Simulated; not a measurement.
Two states of EuO

```xyz
4
Lattice="5.1219 2.5609 2.5609 2.5609 5.1219 2.5609 2.5609 2.5609 5.1219" Properties=species:S:1:pos:R:3 pbc="T T T"
Eu    0.0000    0.0000    0.0000
Eu    5.1219    5.1219    5.1219
O     2.5609    2.5609    2.5609
O     7.6828    7.6828    7.6828
```

Method: PBE, with U_eff = 5.81 eV on Eu f (all-electron-ortho-atomic projectors); PAW, plane waves to 420 eV, 6×6×6 Γ-centred mesh, fermi-dirac occupations (width 0.0367 eV), atoms fixed.

State A: Eu1 up, Eu2 up (collinear spin). State B: Eu1 up, Eu2 down (collinear spin).

Q: Compare the two self-consistent states.

A: State A is lower by 10.7 meV an atom at zero smearing.

```json
{"state": "A", "free energy (meV/atom)": "0.0", "largest moment in a small sphere (μB)": "6.75", "net moment (μB/cell)": "14.00", "gap on mesh (eV)": "0.16", "pressure (GPa)": "2.8", "largest force (eV/Å)": "0.00"}
{"state": "B", "free energy (meV/atom)": "10.8", "largest moment in a small sphere (μB)": "6.74", "net moment (μB/cell)": "0.00", "gap on mesh (eV)": "0.89", "pressure (GPa)": "3.3", "largest force (eV/Å)": "0.00"}
```

Origin: a known structure type with other elements, at an estimated volume, so it need not be a known compound.

Time and hardware: of two timed runs behind this (inputs of 4 atoms), the shorter took 35 s of wall time and the longer 38 s, on one thread (processor not recorded). The program was a development build.
